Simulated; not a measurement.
The calculation used DFT PBE, scalar-relativistic, plane waves, PAW. Settings: cutoff 420 eV, Γ-centred meshes spaced at most about 0.3 Å⁻¹, and about 0.25 Å⁻¹ or finer for metals (2π included), Gaussian smearing. Spin is collinear in cells that carry moments; the others ran without spin or lost their moments.

Temperature and zero-point effects are left out.

**Question.** Order these relaxed structures of Sc5Te by energy, lowest first, with the energy over the lowest of them.
A.
(no moments)
```xyz
6
Lattice="5.6676 0.0000 0.0000 -2.8338 4.9082 0.0000 0.0000 0.0000 5.0481" Properties=species:S:1:pos:R:3 pbc="T T T"
Sc   -1.9353    3.3520    0.0000
Sc    0.0000    3.2722    2.5240
Sc    3.8705    0.0000    0.0000
Sc    2.8338    1.6361    2.5240
Sc    0.8985    1.5563    0.0000
Te    0.0000    0.0000    2.5240
```

B.
(no moments)
```xyz
6
Lattice="3.5115 0.0000 0.0000 -1.7558 3.0411 0.0000 0.0000 0.0000 14.3261" Properties=species:S:1:pos:R:3 pbc="T T T"
Sc    1.7558    1.0137   12.2303
Sc    0.0000    0.0000    9.6601
Sc    1.7558    1.0137    7.1631
Sc    0.0000    0.0000    4.6660
Sc    1.7558    1.0137    2.0958
Te    0.0000    0.0000    0.0000
```

C.
(no moments)
```xyz
6
Lattice="3.7868 0.0000 0.0000 0.0000 3.7868 0.0000 0.0000 0.0000 10.0421" Properties=species:S:1:pos:R:3 pbc="T T T"
Sc    1.8934    1.8934    3.3438
Sc    1.8934    1.8934    6.6983
Sc    0.0000    0.0000    1.5828
Sc    0.0000    0.0000    8.4593
Sc    0.0000    0.0000    5.0211
Te    1.8934    1.8934    0.0000
```

D.
(parallel moments up to 0.4 μB)
```xyz
6
Lattice="5.8730 0.0000 0.0000 -2.9365 5.0862 0.0000 0.0000 0.0000 5.5244" Properties=species:S:1:pos:R:3 pbc="T T T"
Sc    2.9365    0.0000    2.7622
Sc    1.4683    2.5431    2.7622
Sc   -1.4683    2.5431    2.7622
Sc    0.0000    3.3908    0.0000
Sc    2.9365    1.6954    0.0000
Te    0.0000    0.0000    0.0000
```

**Answer.** C (0 meV/atom), A (32 meV/atom), B (99 meV/atom), D (680 meV/atom). Forms: C P4/mmm; A P-62m; B P-6m2; D CaCu5 type, P6/mmm. Counting Sc atoms around Te (those within 1.25 times the shortest such distance or 1.15 times the sum of covalent radii, 1.27 where that leaves under three; a plus sign parts nearer from farther groups): C has Te 10; A has Te 12; B has Te 6; D has Te 6+12. All come from invented guesses.

These runs have no spin–orbit coupling, which can matter for Te. Another magnetic order may lie lower. Cells relaxed within their symmetry can be saddle points. Some candidate types were left out of the draw beforehand, so a known form may be missing.
